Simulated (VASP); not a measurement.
# Si3C (an interface model) in VASP: further runs, part 2 of 2

VASP 6.6.1. The steps go on from the part before.

## Step 3: Electrostatic potential, LDA

This run uses another cell than the first one, of 15.11 Å³/atom, 1.012 times its volume.

The input, INCAR:

```
SYSTEM = Si3C
PREC = Accurate
ENCUT = 520
EDIFF = 1E-7
ISMEAR = 0
SIGMA = 0.05
LREAL = .False.
LASPH = .True.
NELM = 100
ALGO = Fast
ISIF = 2
LWAVE = .False.
LCHARG = .True.
GGA = CA
LVHAR = .True.
KPAR = 8
```

The input, KPOINTS:

```
Automatic mesh
0
Gamma
  6 4 1
  0 0 0
```

The input, POSCAR:

```
Si3C                                    
1.0
    3.4640085065      0.0000000000      0.0000000000
    0.0000000000      4.8988478100      0.0000000000
    0.0000000000      0.0000000000     28.4927361828
  Si              C             
    24     8
Direct
     0.0000000000000000    0.0434595505968068    0.0185624343774900
     0.5000000000000000    0.5460138506350358    0.0986226376293247
     0.0000000000000000    0.2470104834361885    0.0929901780891701
     0.5000000000000000    0.7423095341535245    0.0256517398316085
     0.0000000000000000    0.0473377433604961    0.1671567745208204
     0.5000000000000000    0.5471568861983066    0.2440126571936687
     0.0000000000000000    0.2497235478330091    0.2409041581314730
     0.5000000000000000    0.7523722627549031    0.1710635355129916
     0.0000000000000000    0.0467057436524116    0.3141995464006599
     0.5000000000000000    0.5468560229645031    0.3909719338757824
     0.0000000000000000    0.2520556998537149    0.3870746224955072
     0.5000000000000000    0.7496797736247006    0.3172995179995060
     0.0000000000000000    0.0460336199330757    0.4594877444791801
     0.5000000000000000    0.5437047681012276    0.5393049866837833
     0.0000000000000000    0.2426130597017363    0.5323575524551414
     0.5000000000000000    0.7473252937237593    0.4649772874146089
     0.0000000000000000    0.9606941326623578    0.5976087747389670
     0.5000000000000000    0.4751394020414825    0.6470926849866694
     0.0000000000000000    0.9799173920646472    0.7000550065641582
     0.5000000000000000    0.4807302347494262    0.7525043070936488
     0.0000000000000000    0.9807551112569980    0.8052549491951896
     0.5000000000000000    0.4801478736046416    0.8577155470185439
     0.0000000000000000    0.9752158818702480    0.9106846616395297
     0.5000000000000000    0.4607469379419394    0.9602723488980156
     0.0000000000000000    0.2312944365707085    0.6471837439949788
     0.5000000000000000    0.7394758616012342    0.5969114773325288
     0.0000000000000000    0.2291411666541874    0.7525817444926012
     0.5000000000000000    0.7281582440543946    0.6996118955945101
     0.0000000000000000    0.2283721537157579    0.8581478633759634
     0.5000000000000000    0.7293000780371252    0.8051870471932986
     0.0000000000000000    0.2392306860390670    0.9609326627595939
     0.5000000000000000    0.7313225666123846    0.9106164988310713
```

Potentials or basis: VASP PAW LDA potentials, release 64 (Si, C).

Launch:

```
$ cat potpaw_LDA.64/Si/POTCAR potpaw_LDA.64/C/POTCAR > POTCAR
$ mpirun -np 8 vasp_std > vasp.out
```

Run time: 3.4 min. Hardware: 8 MPI ranks of Intel Xeon Platinum 8488C (Sapphire Rapids), shared host; peak memory 0.55 GiB.

The run converged. Its results:

```
Free energy            : -218.0579 eV
Pressure               : -7.0 GPa
Largest force          : 0.020 eV/Å
Band gap on the k mesh : none (metal or under the smearing width)
```

Forces in eV/Å, atoms in the order of the input:
```
Si   0.000  0.015  0.000
Si   0.000  0.001 -0.012
Si   0.000 -0.001  0.007
Si   0.000 -0.013 -0.006
Si   0.000  0.004  0.001
Si   0.000 -0.002 -0.015
Si   0.000  0.005 -0.009
Si   0.000 -0.010  0.009
Si   0.000  0.015 -0.007
Si   0.000  0.005 -0.013
Si   0.000 -0.003 -0.007
Si   0.000 -0.002  0.009
Si   0.000  0.003 -0.004
Si   0.000  0.008  0.012
Si   0.000 -0.007  0.000
Si   0.000 -0.007  0.001
Si   0.000 -0.001  0.000
Si   0.000 -0.003 -0.005
Si   0.000  0.007 -0.012
Si   0.000 -0.004 -0.006
Si   0.000  0.002  0.015
Si   0.000 -0.001  0.020
Si   0.000  0.001  0.012
Si   0.000  0.003 -0.005
C    0.000  0.004  0.011
C    0.000 -0.002 -0.011
C    0.000  0.001  0.003
C    0.000 -0.002  0.018
C    0.000 -0.011 -0.010
C    0.000 -0.006 -0.006
C    0.000  0.004  0.013
C    0.000 -0.003 -0.003
```

Stress tensor (GPa, compression positive):
```
-10.49   0.00   0.00
  0.00 -10.61   0.01
  0.00   0.01   0.03
```

Levels at points of the mesh, in eV from the Fermi level:
| k point | band 61 | band 62 | band 63 | band 64 | band 65 | band 66 | band 67 | band 68 |
| --- | --- | --- | --- | --- | --- | --- | --- | --- |
| (0.00, 0.00, 0.00) | -0.27 | -0.13 | -0.05 | 0.12 | 0.42 | 0.60 | 0.86 | 0.87 |
| (0.50, 0.00, 0.00) | -2.60 | -2.59 | -1.88 | -1.88 | 0.08 | 0.08 | 0.64 | 0.64 |
| (0.00, 0.50, 0.00) | -0.48 | -0.48 | -0.33 | -0.33 | 0.80 | 0.80 | 1.31 | 1.31 |
| (0.50, 0.50, 0.00) | -1.78 | -1.78 | -1.35 | -1.35 | 0.92 | 0.93 | 2.09 | 2.09 |
